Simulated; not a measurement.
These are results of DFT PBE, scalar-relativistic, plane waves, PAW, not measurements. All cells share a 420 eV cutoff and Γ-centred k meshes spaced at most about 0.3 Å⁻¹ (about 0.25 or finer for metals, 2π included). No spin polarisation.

All energies are static (0 K, no zero-point motion).

**Question.** Which of these relaxed structures of Nb2PdSe5 is the lowest in energy?
A. Space group Immm (No. 71), orthorhombic, a = 4.732 Å, b = 7.376 Å, c = 11.428 Å. Around Nb lie 4 Se at 2.52–2.56 Å, 2 Pd at 2.79 Å and 1 Nb at 2.97 Å; Pd is surrounded by 2 Se at 2.47 Å, 4 Nb at 2.79 Å and 4 Se at 3.12 Å; around Se on a site of symmetry m2m lie 2 Nb at 2.52 Å, 2 Se at 2.89 Å and 2 Pd at 3.12 Å; Se on a site of symmetry mm2 is surrounded by 1 Pd at 2.47 Å and 2 Nb at 2.56 Å; 1 more site not described.
B. Space group Immm (No. 71), orthorhombic, a = 5.296 Å, b = 6.263 Å, c = 12.746 Å. Nb on its first site has 6 Se at 2.55–2.65 Å and 2 Nb at 3.13 Å; Nb on its second site is surrounded by 4 Se at 2.53 Å, 2 Pd at 2.65 Å and 2 Nb at 3.13 Å; Pd has 2 Nb at 2.65 Å, 2 Se at 3.13 Å and 8 Se at 3.66 Å; Se on a site of symmetry m is surrounded by 2 Nb at 2.53–2.55 Å; 1 more site not described.
C. Space group I4/mmm (No. 139), tetragonal, a = 4.667 Å, c = 13.437 Å. Around Nb lie 8 Se at 2.73–2.79 Å, 1 Pd at 3.30 Å, 4 Nb at 3.30 Å and 1 Se at 3.42 Å; Pd is surrounded by 8 Se at 3.00 Å, 4 Se at 3.30 Å and 2 Nb at 3.30 Å; Se on a site of symmetry 4/mmm has 8 Se at 3.00 Å, 4 Pd at 3.30 Å and 2 Nb at 3.42 Å; around Se on a site of symmetry 2mm lie 4 Nb at 2.73–2.79 Å, 3 Se at 2.93–3.00 Å, 2 Pd at 3.00 Å and 4 Se at 3.30 Å.
D. Space group P31m (No. 157), trigonal, a = 6.886 Å, c = 7.062 Å. Nb has 1 Se at 2.29 Å and 3 Se at 2.51 Å; Pd has 3 Se at 2.47 Å; around Se on a site of symmetry 3 lies 1 Nb at 2.29 Å; Se on a site of symmetry m is surrounded by 1 Pd at 2.47 Å and 2 Nb at 2.51 Å.

**Answer.** D. The next of these, C, lies 62 meV/atom higher. Counting Se atoms around Nb and Pd (those within 1.25 times the shortest such distance or 1.15 times the sum of covalent radii, 1.27 where that leaves under three; a plus sign parts nearer from farther groups; the shortest distance is added where it exceeds 1.18 times the sum of covalent radii; a slash parts the counts of unlike sites): D has Nb 1+3, Pd 3; C has Nb 8, Pd 8+4; A has Nb 4, Pd 2+4; B has Nb 4/6, Pd 2+8 from 3.1 Å. All come from invented guesses.

No dispersion correction is applied, so the spacing and binding between layers, chains or molecules are poorly described (P31m, Immm at 24.9 Å³/atom, Immm at 26.4 Å³/atom), and this can change margins and order among such cells. Cells relaxed within their symmetry can be saddle points. Some candidate types were left out of the draw beforehand, so a known form may be missing.
